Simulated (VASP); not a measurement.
# Ba, self-consistent run: which settings are enough?

Ba, P4/mmm (no. 123), 1 atom in the cell. RPBE; PAW potentials Ba_sv (PBE set). VASP 6.6.1.

Wanted: stress within 0.2 GPa.

What the run is for: stress.

Caution: the series after EDIFF ran at its loose choice, so their scatter is partly unfinished convergence.

POSCAR:
```
Ba
1.0
    3.9996500000      0.0000000000      0.0000000000
    0.0000000000      3.9996500000      0.0000000000
    0.0000000000      0.0000000000      3.5694836100
Ba
1
Direct
    0.5000000000      0.5000000000      0.5000000000
```

The series start from Plane-wave cutoff (eV): 240; Smearing width (eV): 0.1; k-point mesh: 9 × 9 × 10; Precision mode (PREC): Accurate; Electronic threshold (eV): 1e-6; Bands in all (NBANDS): 14; Aspherical gradient terms in the spheres (LASPH): yes; Electronic algorithm: ALGO=Normal; Use of symmetry (ISYM): defaults; Delay and inner steps: defaults. Each series keeps the choices made before it, and each single choice may use up half of a tolerance.

## Plane-wave cutoff (eV)

| Plane-wave cutoff (eV) | Stress, largest deviation (GPa) | SCF iterations | Time (s) |
|---|---|---|---|
| 150 | 0.99 | 11 | 3.8 |
| 180 | 0.08 | 11 | 5.1 |
| 210 | 0.08 | 11 | 5.9 |
| 240 | 0.08 | 11 | 5.8 |
| 280 | 0.02 | 11 | 6.6 |
| 320 | 0.01 | 11 | 8.2 |
| 390 | 0.01 | 11 | 13 |
| 490 | 0.00 | 11 | 19 |
| 600 (reference) | 0.00 | 11 | 19 |

Chosen: 180, the loosest value from which every tighter one stays within half of the tolerance.

## Smearing width (eV)

| Smearing width (eV) | Stress, largest deviation (GPa) | SCF iterations | Time (s) |
|---|---|---|---|
| 0.4 | 0.26 | 11 | 5.7 |
| 0.3 | 0.13 | 11 | 5.2 |
| 0.2 | 0.04 | 11 | 5.2 |
| 0.15 | 0.02 | 11 | 5.0 |
| 0.1 | 0.01 | 11 | 5.1 |
| 0.05 (reference) | 0.00 | 11 | 4.9 |

Chosen: 0.2.

These runs use the 9 × 9 × 10 mesh, and narrower widths need denser meshes.

## k-point mesh

| k-point mesh | Stress, largest deviation (GPa) | SCF iterations | Time (s) |
|---|---|---|---|
| 3 × 3 × 3 | 0.52 | 11 | 1.4 |
| 4 × 4 × 4 | 0.45 | 11 | 2.1 |
| 5 × 5 × 6 | 0.19 | 11 | 2.4 |
| 6 × 6 × 7 | 0.11 | 11 | 2.8 |
| 8 × 8 × 9 | 0.12 | 11 | 4.1 |
| 9 × 9 × 10 | 0.04 | 11 | 5.2 |
| 11 × 11 × 12 | 0.04 | 11 | 7.0 |
| 13 × 13 × 15 (reference) | 0.00 | 11 | 10 |

Chosen: 9 × 9 × 10.

## Precision mode (PREC)

| Precision mode (PREC) | Stress, largest deviation (GPa) | SCF iterations | Time (s) |
|---|---|---|---|
| SingleN | 0.21 | 11 | 3.2 |
| Normal | 0.01 | 11 | 3.6 |
| Accurate (reference) | 0.00 | 11 | 5.2 |

Chosen: Normal.

## Electronic threshold (eV)

| Electronic threshold (eV) | Stress, largest deviation (GPa) | SCF iterations | Time (s) |
|---|---|---|---|
| 0.001 | 0.07 | 8 | 2.7 |
| 0.0001 | 0.00 | 10 | 3.0 |
| 1e-5 | 0.00 | 10 | 3.0 |
| 1e-6 | 0.00 | 11 | 3.6 |
| 1e-7 | 0.00 | 13 | 3.8 |
| 1e-8 (reference) | 0.00 | 15 | 4.2 |

Chosen: 0.001.

## Bands in all (NBANDS)

| Bands in all (NBANDS) | Stress, largest deviation (GPa) | SCF iterations | Time (s) |
|---|---|---|---|
| 6 | 0.01 | 8 | 1.6 |
| 7 | 0.01 | 8 | 1.7 |
| 9 | 0.01 | 8 | 2.0 |
| 11 | 0.01 | 8 | 2.1 |
| 14 | 0.00 | 8 | 2.7 |
| 23 (reference) | 0.00 | 8 | 3.6 |

Chosen: 6.

## Aspherical gradient terms in the spheres (LASPH)

| Aspherical gradient terms in the spheres (LASPH) | Stress, largest deviation (GPa) | SCF iterations | Time (s) |
|---|---|---|---|
| yes | 0.00 | 8 | 1.6 |
| no | 0.00 | 8 | 1.3 |

Chosen: yes; no other choice that stays within half of the tolerance saves 30 % of the time.

## Electronic algorithm

| Electronic algorithm | Stress, largest deviation (GPa) | SCF iterations | Time (s) |
|---|---|---|---|
| ALGO=Normal | 0.00 | 8 | 1.6 |
| ALGO=Fast | 0.11 | 8 | 1.6 |
| ALGO=VeryFast | 0.09 | 17 | 2.2 |
| ALGO=All ISEARCH=1 | 0.17 | 9 | 2.0 |
| ALGO=All ISEARCH=0 | 0.17 | 9 | 1.9 |
| ALGO=Damped TIME=0.4 | 0.12 | 14 | 2.4 |
| ALGO=Damped TIME=0.1 | 0.32 | 16 | 2.4 |
| ALGO=Old Fast | 0.07 | 8 | 1.6 |

Chosen: ALGO=Normal.

All of these runs have EDIFF = 0.001, as chosen above, so part of the differences may be unfinished self-consistency or another electronic state.

## Use of symmetry (ISYM)

| Use of symmetry (ISYM) | Stress, largest deviation (GPa) | SCF iterations | Time (s) |
|---|---|---|---|
| defaults | 0.00 | 8 | 1.6 |
| ISYM=1 | 0.00 | 8 | 2.2 |
| ISYM=0 | 0.01 | 8 | 5.0 |
| ISYM=-1 | 0.01 | 8 | 8.5 |

Chosen: defaults.

## Delay and inner steps

| Delay and inner steps | Stress, largest deviation (GPa) | SCF iterations | Time (s) |
|---|---|---|---|
| defaults | 0.00 | 8 | 1.6 |
| NELMDL=-2 | 0.55 | 6 | 2.1 |
| NELMDL=-8 | 0.02 | 11 | 2.6 |
| NELMDL=-12 | 0.02 | 15 | 2.8 |
| NRMM=2 | 0.02 | 9 | 2.0 |
| NRMM=6 | 0.02 | 8 | 2.3 |
| WEIMIN=0.001 | 0.00 | 8 | 2.3 |

Chosen: defaults.

## All choices together

| Input | Stress, largest deviation (GPa) | Time (s) |
|---|---|---|
| the program's defaults (naive) | 0.55 | 0.9 |
| chosen settings | 0.08 | 1.6 |
| reference settings throughout | 0.00 | 101 |

The tolerance is met.

Values of the reference run: Stress: -0.03384, 0, 0, 0, -0.03384, 0, 0, 0, 5.075 GPa.

## The input

INCAR:
```
SYSTEM = Ba
  ALGO = Normal
  EDIFF = 0.001
  ENCUT = 180
  GGA = RP
  GGA_COMPAT = .FALSE.
  ISIF = 2
  ISMEAR = 1
  LASPH = .TRUE.
  LCHARG = .FALSE.
  LREAL = .FALSE.
  LWAVE = .FALSE.
  NBANDS = 6
  NELM = 120
  PREC = Normal
  SIGMA = 0.2
```

KPOINTS:
```
Automatic mesh
0
Gamma
  9 9 10
  0 0 0
```

Commands:
```
cat potpaw_PBE.64/Ba_sv/POTCAR > POTCAR
mpirun -np 1 vasp_std > vasp.out
```

The chosen input took VASP 6.6.1 1.6 s on 1 core (Intel Xeon 6975P-C (Granite Rapids)), a shared host.

## An input that fails: mixing far too strong

The electronic loop stops at its limit of 78 steps.

Changes against the starting input:
```
- NELM = 120
+ NELM = 78
+ IMIX = 1
+ AMIX = 1.5
+ BMIX = 0.0001
```
